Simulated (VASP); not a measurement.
# ZrO2: single point with PBE+D3(BJ)

Crystal: ZrO2.

```
Zr O
1.0
     1.63053    0.94139    5.01718
    -1.63053    0.94139    5.01718
     0.00000   -1.88277    5.01718
Zr O
1 2
Direct
  0.00000 0.00000 0.00000
  0.39756 0.39756 0.39756
  0.60244 0.60244 0.60244
```

The cell was built by a generator and needn't be a form met in nature.

The cell isn't the ideal one: sheets of the ZrN2 type stacked, one a cell (R-3m, No. 166).

- Program: VASP 6.6.1
- Task: single point
- Functional: PBE
- Dispersion: D3(BJ)
- Potentials or basis: VASP PAW PBE potentials, release 64 (Zr_sv, O)
- Cutoff: 520 eV
- k mesh: 12 × 12 × 12
- Occupations: gaussian, width 0.02 eV
- Spin: no spin polarisation

```json
{
  "Pressure": "0.3 GPa",
  "Largest force": "0.022 eV/Å",
  "Band gap on the k mesh": "4.24 eV, indirect (least direct gap 4.50 eV)",
  "Dispersion energy per atom": "-0.184 eV"
}
```

Forces in eV/Å, atoms in the order of the input:
```
Zr   0.000  0.000  0.000
O    0.000  0.000  0.022
O    0.000  0.000 -0.022
```

Stress tensor (GPa, compression positive):
```
0.46 0.00 0.00
0.00 0.46 0.00
0.00 0.00 0.05
```

Levels at points of the mesh, in eV from the valence-band top:
```csv
k point,band 8,band 9,band 10,band 11,band 12,band 13,band 14,band 15,band 16,band 17
"(0.00, 0.00, 0.00)",-3.78,-3.59,-0.50,-0.50,-0.39,4.27,4.27,5.37,7.09,9.67
"(0.50, 0.00, 0.00)",-2.78,-1.78,-1.24,-1.01,-0.77,4.30,5.16,5.98,8.69,9.60
"(0.50, 0.50, 0.00)",-2.72,-1.79,-1.57,-1.08,-0.39,4.34,5.26,5.99,8.46,9.63
"(0.50, 0.50, 0.50)",-3.81,-2.94,-1.34,-0.43,-0.43,4.29,4.29,6.00,7.98,8.95
```

It took 2.4 min on 1 thread of Intel(R) Xeon(R) 6975P-C (Granite Rapids), with other jobs on the host, peak memory 0.34 GiB.

A k mesh can miss the band edges.
